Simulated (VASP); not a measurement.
## TePt: single point with PBE+U

TePt:

```xyz
2
Lattice="3.9549 0.0000 0.0000 -1.9774 3.4250 0.0000 0.0000 0.0000 3.8598" Properties=species:S:1:pos:R:3 pbc="T T T"
Pt    0.0000    0.0000    0.0000
Te    1.9774    1.1417    1.9299
```

Measurements of this composition are mostly on another form, of space group No. 166.

```json
{"Program": "VASP 6.6.1", "Task": "single point", "Functional": "PBE", "Potentials or basis": "VASP PAW PBE potentials, release 64 (Pt, Te)", "Cutoff": "520 eV", "k mesh": "6 × 6 × 5", "Occupations": "gaussian, width 0.05 eV", "Spin": "non-collinear spin, random start", "Starting moments": "[[-0.121, -0.527, 0.1], [-0.0, -0.0, -0.0]] μB", "Hubbard terms": "Pt d U = 4 eV", "Further INCAR settings": "ALGO = Normal; EDIFF = 1e-06"}
```

```
Pressure                                              : -12.5 GPa
Band gap on the k mesh                                : none (metal or under the smearing width)
Net moment                                            : 0.02 μB per cell
Valence electrons inside the program's atomic spheres : Pt 9.24; Te 3.16
```

Stress tensor (GPa, compression positive):
```
-10.64   0.00   0.00
  0.00 -10.64   0.00
  0.00   0.00 -16.11
```

Levels at points of the mesh, in eV from the Fermi level:
| k point | band 12 | band 13 | band 14 | band 15 | band 16 | band 17 | band 18 | band 19 | band 20 | band 21 |
| --- | --- | --- | --- | --- | --- | --- | --- | --- | --- | --- |
| (0.00, 0.00, 0.00) | -2.35 | -1.25 | -1.25 | 0.83 | 0.83 | 0.88 | 0.88 | 0.90 | 0.90 | 6.24 |
| (0.50, 0.00, 0.00) | -2.45 | -2.00 | -1.99 | -1.22 | -1.20 | 1.52 | 1.53 | 2.72 | 2.73 | 5.74 |
| (0.00, 0.50, 0.00) | -2.45 | -2.00 | -1.99 | -1.22 | -1.20 | 1.52 | 1.53 | 2.72 | 2.73 | 5.74 |
| (0.50, 0.50, 0.00) | -2.45 | -2.00 | -1.99 | -1.22 | -1.20 | 1.52 | 1.53 | 2.72 | 2.73 | 5.74 |

Moments on the atoms (μB; x, y, z):
```
Pt   0.00 -0.01  0.00
Te   0.00 -0.01  0.00
```

Wall time 7.3 min on 1 thread of Intel(R) Xeon(R) Platinum 8488C (Sapphire Rapids), with other jobs on the host, peak memory 0.52 GiB.

Caveat: the U is typed as a test and isn't derived for this compound. The state reached can hang on the start; a lower one may exist.
